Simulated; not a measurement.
**Is this SbAs structure stable?**

It comes from a database structure that was distorted and then relaxed.

Level of theory: DFT PBE, scalar-relativistic, plane waves, PAW. The final run on the 2-atom cell used 420 eV, a Γ-centred 16×16×16 mesh, 0.10 eV smearing and no spin polarisation.

```
Sb As
1.0
     0.00000    2.92492    2.92492
     2.92492    0.00000    2.92492
     2.92492    2.92492    0.00000
Sb As
1 1
Cartesian
  0.0000 0.0000 0.0000
  2.9249 2.9249 2.9249
```

The zero of energy is the elements' standard structures at the same level; no fitted shifts are applied.

Task: These tests were run: energy against the elements; phonons at Γ. What do they show?

Result:

| test | result |
| --- | --- |
| energy against the elements | +0.06 eV/atom |
| phonons at Γ | imaginary modes down to 139i cm⁻¹ |

It fails 2 tests: energy against the elements and phonons at Γ. So it isn't even a local minimum.

These runs have no spin–orbit coupling, which can matter for Sb. The reference form of As is held partly by dispersion forces, which this level lacks. The run for the phonons used a 16×16×16 k mesh and Fermi–Dirac smearing of 0.15 eV.

Wall-clock times, where recorded: PBE single point (6 atoms), 16 s; PBE cell relaxation (2 runs, 2 to 6 atoms), 20 to 98 s each; PBE phonon run, 1.8 min. They ran on one thread of Arm Neoverse V1. Each time covers all that its run computed. The hosts were shared, and the program was a development build.
